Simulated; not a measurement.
Method: DFT PBE, scalar-relativistic, plane waves, PAW. Each cell gets a short relaxation within its symmetry: 420 eV, a coarse mesh through Γ, smearing of 0.15 eV, at most 16 steps to 0.08 eV/Å and 0.8 GPa. Magnetic atoms start with parallel moments. Energies are free energies per atom, good to about 0.1 eV/atom between metallic cells, end volumes are rough, and groups of ends are read at 0.1 Å.

Two unrelaxed guesses for Be2RuS4:

A.

Space group Cmmm (No. 65). a = 7.292 Å, b = 10.108 Å, c = 3.452 Å, α = 90.00°, β = 90.00°, γ = 90.00°
```tsv
atom	site	symmetry	x	y	z
Be	4f	..2/m	0.2500	0.7500	0.5000
Ru	2a	mmm	0.0000	0.0000	0.0000
S	4i	m2m	0.5000	0.2709	0.0000
S	4h	2mm	0.2173	0.0000	0.5000
```

B.

Space group P4/m (No. 83). a = 6.313 Å, b = 6.313 Å, c = 3.749 Å, α = 90.00°, β = 90.00°, γ = 90.00°
| atom | site | symmetry | x | y | z |
| --- | --- | --- | --- | --- | --- |
| Be | 2f | 2/m.. | 0.0000 | 0.5000 | 0.5000 |
| Ru | 1c | 4/m.. | 0.5000 | 0.5000 | 0.0000 |
| S | 4k | m.. | 0.2713 | 0.7871 | 0.5000 |

Question: Which is lower as given, and which after relaxing?

Answer: As given, A is lower by 0.53 eV/atom. Relaxed, A is lower by 0.21 eV/atom, so the order holds. A goes from Cmmm at 18.2 Å³/atom to Cmmm at 15.0 Å³/atom and gains 0.12 eV/atom. B goes from P4/m at 21.3 Å³/atom to P4/m at 17.5 Å³/atom and gains 0.44 eV/atom. The closest pair in A goes from Ru–S at 2.32 Å to Ru–S at 2.34 Å. The closest pair in B goes from Be–S at 1.97 Å to Be–S at 1.99 Å. At the end: counting S atoms around Be and Ru (those within 1.25 times the shortest such distance or 1.15 times the sum of covalent radii, 1.27 where that leaves under three; a plus sign parts nearer from farther groups), A has Be 6, Ru 6 and B has Be 2+2, Ru 8. The lowest end among all the guesses of this search lies 0.24 eV/atom under the better of the two.

Other magnetic orders may lie lower.

Time and hardware: of two of the runs behind this (PBE cell relaxation; inputs of 7 atoms), the shorter needed 12 s of wall time and the longer 13 s, on one thread of AMD EPYC 9R45 (Zen 5). Launch command: `dft run input.yaml --threads 1 --pin off --max-ram 2560MiB --backend cpu --events-out ev --progress --plain --runs-dir out`. The hosts were shared, so the times are rough. The program was a development build.
